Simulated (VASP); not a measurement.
# Settings for Y: self-consistent run

Y, P6_3/mmc (no. 194), 2 atoms in the cell. R2SCAN; PAW potentials Y_sv (PBE set). VASP 6.6.1.

Wanted: energy within 0.2 meV/atom; Fermi level within 0.005 eV.

What the run is for: comparing ways to start.

POSCAR:
```
Y
1.0
    3.6474000000      0.0000000000      0.0000000000
   -1.8237000000      3.1587410578      0.0000000000
    0.0000000000      0.0000000000      5.7306000000
Y
2
Direct
    0.6666666667      0.3333333333      0.7500000000
    0.3333333333      0.6666666667      0.2500000000
```

## How the run starts

| How the run starts | Energy less reference (meV/atom) | Fermi level (eV) | Time (s) |
|---|---|---|---|
| from scratch: 26 SCF iterations | 0.00 | 3.0047 | 206 |
| PBE orbitals (WAVECAR): 12 + 13 SCF iterations (time of both runs) | 0.00 | 3.0047 | 123 |
| PBE density (CHGCAR): 12 + 35 SCF iterations (time of both runs) | 0.00 | 3.0047 | 285 |
| loose PBE orbitals: 10 + 13 SCF iterations (time of both runs) | 0.00 | 3.0047 | 150 |

Chosen: PBE orbitals (WAVECAR): 12 + 13 SCF iterations (time of both runs), the fastest of those that stay within half of the tolerance.

## All choices together

| Input | Energy less reference (meV/atom) | Fermi level (eV) | Time (s) |
|---|---|---|---|
| chosen settings | 0.00 | 3.0047 | 123 |
| reference settings throughout | 0.00 | 3.0047 | 206 |

The tolerance is met.

## The input

INCAR.step1:
```
  ISMEAR = 1
  SIGMA = 0.1
  LWAVE = T
  LCHARG = T
  ISIF = 2
  PREC = Accurate
  LASPH = T
  LREAL = F
  ALGO = Normal
  EDIFF = 1E-5
  NELM = 120
  GGA_COMPAT = F
  ENCUT = 440
  GGA = PE
```

INCAR.step2:
```
  METAGGA = R2SCAN
  ISMEAR = 1
  SIGMA = 0.1
  LWAVE = F
  LCHARG = F
  ISIF = 2
  PREC = Accurate
  LASPH = T
  LREAL = F
  ALGO = Normal
  EDIFF = 1E-6
  NELM = 120
  GGA_COMPAT = F
  ENCUT = 440
  LMIXTAU = T
  ISTART = 1
```

KPOINTS:
```
k-points
0
Gamma
  10 10 6
```

Commands (each step's output is kept before the next begins):
```
cat potpaw_PBE.64/Y_sv/POTCAR > POTCAR
cp INCAR.step1 INCAR
mpirun -np 1 vasp_std > vasp.out
cp INCAR.step2 INCAR
mpirun -np 1 vasp_std > vasp.out
```

The chosen input took VASP 6.6.1 123 s on 1 core (AMD EPYC 9R45 (Zen 5)), a shared host.
